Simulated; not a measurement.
This Si₅As₃ structure is the end of a relaxation. The cell was found from a proposed guess, not taken from experiment.

Theory: DFT PBE, scalar-relativistic, plane waves, PAW. Cutoff 420 eV, Γ-centred mesh, Gaussian smearing, no spin polarisation.

```cif
data_structure
_symmetry_space_group_name_H-M 'P 1'
_symmetry_Int_Tables_number 1
_cell_length_a 5.6234
_cell_length_b 5.6234
_cell_length_c 5.6234
_cell_angle_alpha 90.000
_cell_angle_beta 90.000
_cell_angle_gamma 90.000
_cell_volume 177.83
loop_
_atom_site_label
_atom_site_type_symbol
_atom_site_fract_x
_atom_site_fract_y
_atom_site_fract_z
_atom_site_occupancy
Si1 Si 0.00000 0.00000 0.00000 1
Si2 Si 0.24217 0.75783 0.75783 1
Si3 Si 0.75783 0.75783 0.24217 1
Si4 Si 0.75783 0.24217 0.75783 1
Si5 Si 0.24217 0.24217 0.24217 1
As1 As 0.50000 0.00000 0.50000 1
As2 As 0.00000 0.50000 0.50000 1
As3 As 0.50000 0.50000 0.00000 1
```

Energies over the elements count from the elements' standard structures at the same level, with no fitted energy shifts.

**Question.** What space group does it have?

**Answer.** P-43m (No. 215), with Si and As ordered on diamond sites. Conventional cell: a = 5.623 Å. Si on a site of symmetry -43m is surrounded by 4 Si at 2.36 Å; Si on a site of symmetry 3m has 1 Si at 2.36 Å and 3 As at 2.46 Å; As has 4 Si at 2.46 Å.

**Question.** How far does it lie from the elements in energy?

**Answer.** +0.25 eV/atom. A positive value: parting into the elements would lower its energy.

**Question.** Is it a metal?

**Answer.** Yes, bands cross the Fermi level on the 6×6×6 mesh.

The last run used a 6×6×6 mesh for its 8-atom cell and Gaussian smearing of 0.10 eV. An odd number of electrons in the primitive cell allows no gap without spin; a larger cell or a magnetic state could open one. The cell is a metal run without spin; a magnetic state may lie lower. The reference form of As is held partly by dispersion forces, which this level lacks. Symmetry constrained the relaxation, so the result can be a saddle point. Another cell of the same search, in P-3m1, lies 0.30 eV/atom lower, so this cell isn't the stable form at this level.

Time and hardware: 3 of the runs behind this (PBE cell relaxation; inputs of 8 to 16 atoms) needed 19 s to 6.4 min of wall time each, on one thread of Intel Xeon Platinum 8259CL (Skylake/Cascade Lake). Launch command: `dft run input.yaml --threads 1 --pin off --max-ram 2560MiB --backend cpu --events-out ev --progress --plain --runs-dir out`. The hosts were shared, so the times are rough. The program was a development build.
